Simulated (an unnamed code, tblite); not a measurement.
# AsP with GFN1-xTB from a Python script

These are simulated results from tblite 0.8.0, not measurements. The cell was built from a prototype and was relaxed with r2SCAN in plane waves (unnamed code). It may be hypothetical. It is a single sheet, repeated along a and b, with vacuum along c. All runs are without spin polarisation.

In-plane lattice: a = 4.702 Å, b = 3.472 Å, γ = 90.0°; thickness between the outer nuclei 2.34 Å. Around P lie 1 P at 2.22 Å and 2 As at 2.35 Å; around As lie 2 P at 2.35 Å and 1 As at 2.50 Å.

tblite solves periodic systems at the zone centre alone, so the script builds a cluster of 2×3×1 conventional cells (24 atoms), which folds in a coarse mesh of k points.

Input script:

```python
import json
from ase import Atoms
from ase.build import make_supercell
from ase.units import Bohr, GPa, Hartree
from tblite.interface import Calculator

atoms = Atoms(['P', 'As', 'As', 'P'],
              cell=[[4.70226236, 0.0, 0.0], [0.0, 3.47161018, 0.0], [0.0, 0.0, 28.0432856]],
              scaled_positions=[[0.069790487, 0.0, 0.376482898], [0.405004436, 0.5, 0.380452661], [0.594995564, 0.5, 0.297071373], [0.930209513, 0.0, 0.301041137]],
              pbc=True)
cluster = make_supercell(atoms, [[2, 0, 0], [0, 3, 0], [0, 0, 1]])
calc = Calculator('GFN1-xTB', cluster.numbers, cluster.positions / Bohr, lattice=cluster.cell[:] / Bohr, periodic=cluster.pbc)
calc.set('temperature', 0.02 / Hartree)
calc.set('max-iter', 150)
res = calc.singlepoint()
levels = res.get('orbital-energies') * Hartree
nv = round(res.get('orbital-occupations').sum() / 2)
cells = len(cluster) // len(atoms)
out = {'energy_per_cell': res.get('energy') * Hartree / cells, 'homo': levels[nv - 1], 'lumo': levels[nv],
       'stress': (-res.get('virial') * Hartree / cluster.get_volume() / GPa).tolist(), 'charges': res.get('charges')[:len(atoms)].tolist(), 'electrons': 2 * nv / cells}
json.dump(out, open('results.json', 'w'))
for key, value in out.items():
    print(key, value)
```

Command: `python run.py`.

Output:

```
------------------------------------------------------------
  cycle        total energy    energy error   density error
------------------------------------------------------------
      1     -59.66500888476  -5.9653327E+01   2.3631759E-01
      2     -53.40185036906   6.2631585E+00   5.4409532E-01
      3     -60.51913925952  -7.1172889E+00   7.4470513E-02
      4     -60.55265486514  -3.3515606E-02   6.4477370E-03
      5     -60.55274608866  -9.1223521E-05   1.5292293E-03
      6     -60.55277810127  -3.2012613E-05   8.1276800E-05
      7     -60.55277819762  -9.6349481E-08   2.3622083E-05
      8     -60.55277820535  -7.7244593E-09   1.7556508E-05
------------------------------------------------------------

energy_per_cell -274.62083709893614
homo -8.81413683818626
lumo -6.922794760340792
stress [[-1.042430370539982, 1.0468074939259953e-14, 0.001518198302966463], [1.0492767350708485e-14, -0.5717356566856856, -2.8065404186247546e-14], [0.0015181983029663717, -2.8055261631096307e-14, -0.8686229252007641]]
charges [-0.04260651441819349, 0.042636027791349645, 0.04257582773899152, -0.042599739465483205]
electrons 20.0
```

The cycle table is in hartree for the whole cluster, and the lines after it are in eV (the energy for one cell). The printed stress is in GPa and positive in compression, and the pressure is its mean diagonal, here averaged over the vacuum too.

GFN1-xTB gives a gap of 1.89 eV. On the same cell, plane-wave PBE (unnamed code, 6×8×1 k points and the special points) gives a gap of 0.96 eV and r2SCAN a gap of 1.15 eV; on shared hosts these took about 18 and 55 core-seconds on the 4-atom cell. Semilocal gaps usually lie below measured ones. xTB was fitted to molecules, so gaps, charges and pressures of solids can be far off, and the gap also depends on the size of the cluster.

xTB was fitted mostly to molecules, and a small cluster samples few k points, so gaps, pressures and kinks along a curve can be far from a solid's.

Spin-orbit coupling is left out.
